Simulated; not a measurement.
Level of theory: DFT PBE, scalar-relativistic, plane waves, PAW, and for the lanthanide a 4f-in-core norm-conserving potential. Settings: cutoff 690 eV, Γ-centred meshes spaced at most about 0.3 Å⁻¹, and about 0.25 Å⁻¹ or finer for metals (2π included), Gaussian smearing. No spin polarisation.

Formation energies are uncorrected and refer to the elements' standard structures at the same level.

All energies are static (0 K, no zero-point motion). Only the structures computed here compete, so a lower one can exist. The reference form of As is held partly by dispersion forces, which this level lacks.

A search for HoAs gave 7 distinct relaxed structures. Coordination counts As atoms around Ho (those within 1.25 times the shortest such distance or 1.15 times the sum of covalent radii, 1.27 where that leaves under three). Cells relaxed within their symmetry can be saddle points.

Question: What is the best candidate for HoAs?

Answer: The one with the rock salt type, space group Fm-3m (No. 225), reached from: ZrP type (Fm-3m). It has a = 5.787 Å, 24.2 Å³/atom, no gap on the mesh. Ho is surrounded by 6 As at 2.89 Å; As is surrounded by 6 Ho at 2.89 Å. Its energy over the elements is −1.55 eV/atom. It is a structure that the Crystallography Open Database (COD) lists.

```
CELL_PARAMETERS angstrom
0.00000 2.89358 2.89358
2.89358 0.00000 2.89358
2.89358 2.89358 0.00000
ATOMIC_POSITIONS crystal
Ho 0.50000 0.50000 0.50000
As 0.00000 0.00000 0.00000
```

Question: How much higher is the P-6m2 structure with 25.1 Å³/atom and coordination Ho 6 (reached from: LiPt type (P-6m2))?

Answer: 0.30 eV/atom. It has the tungsten carbide type. It has no gap on its mesh.

Question: How much higher is the Pm-3m structure with 22.4 Å³/atom and coordination Ho 8 (reached from: DyTl type (Pm-3m))?

Answer: 0.49 eV/atom. It has the caesium chloride type. It has no gap on its mesh.

Some candidate types were left out of the draw beforehand, so a known form may be missing.

The lanthanide is trivalent by construction, without f bands, f moments or other valences. The reference runs of the other elements, and any phases without the lanthanide, used 420 eV, which shifts energies against them by under 10 meV/atom. The lanthanide's reference is the lowest of its hcp, dhcp and fcc cells.
